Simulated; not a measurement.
Method: DFT PBE, scalar-relativistic, plane waves, PAW. All cells share a 420 eV cutoff and Γ-centred k meshes spaced at most about 0.3 Å⁻¹ (about 0.25 or finer for metals, 2π included). No spin polarisation.

These are static total energies at zero pressure.

Question: Order these relaxed structures of InReSb₂Te by energy, lowest first, with the energy over the lowest of them.
A.

```
CELL_PARAMETERS angstrom
5.12156 0.00000 0.00000
0.00000 5.12156 0.00000
0.00000 0.00000 5.39190
ATOMIC_POSITIONS crystal
In 0.50000 0.50000 0.50000
Re 0.50000 0.50000 0.00000
Sb 0.00000 0.50000 0.06614
Sb 0.50000 0.00000 0.93386
Te 0.00000 0.00000 0.50000
```

B.

```
CELL_PARAMETERS angstrom
3.39304 0.00000 0.00000
-1.69652 2.93846 0.00000
0.00000 0.00000 14.08608
ATOMIC_POSITIONS crystal
In 0.00000 0.00000 0.99043
Re 0.33333 0.66667 0.40610
Sb 0.33333 0.66667 0.79864
Sb 0.66667 0.33333 0.26841
Te 0.66667 0.33333 0.53642
```

C.

```
CELL_PARAMETERS angstrom
-2.66619 2.66619 4.61288
2.66619 -2.66619 4.61288
2.66619 2.66619 -4.61288
ATOMIC_POSITIONS crystal
In 0.62444 0.62444 0.00000
Re 0.31556 0.31556 0.00000
Sb 0.35537 0.85537 0.50000
Sb 0.85537 0.35537 0.50000
Te 0.03050 0.03050 0.00000
```

Answer: B (0 meV/atom), A (132 meV/atom), C (143 meV/atom). Forms: B P3m1; A P-4m2; C I4mm. Counting Sb or Te atoms around In and Re (for each partner element, those within 1.25 times its shortest distance or 1.15 times the sum of covalent radii, where it is the nearest in units of that sum or under 1.3; the shortest distance is added where it is long for a bond): B has In 3 from 3.3 Å, Re 6; A has In 12 from 3.5 Å, Re 4; C has In 8 from 3.4 Å, Re 5. All come from invented guesses. Even the lowest of the cells shown lies +0.21 eV/atom against the elements.

The k mesh leaves some 4 meV/atom of noise in the energy of each metallic cell. No dispersion correction is applied, so the spacing and binding between layers, chains or molecules are poorly described (P3m1), and this can change margins and order among such cells. Spin–orbit coupling, which can matter for Re, Sb and Te, is left out. Cells relaxed within their symmetry can be saddle points. Some types were kept out of the candidates beforehand, so the set may lack a known form.
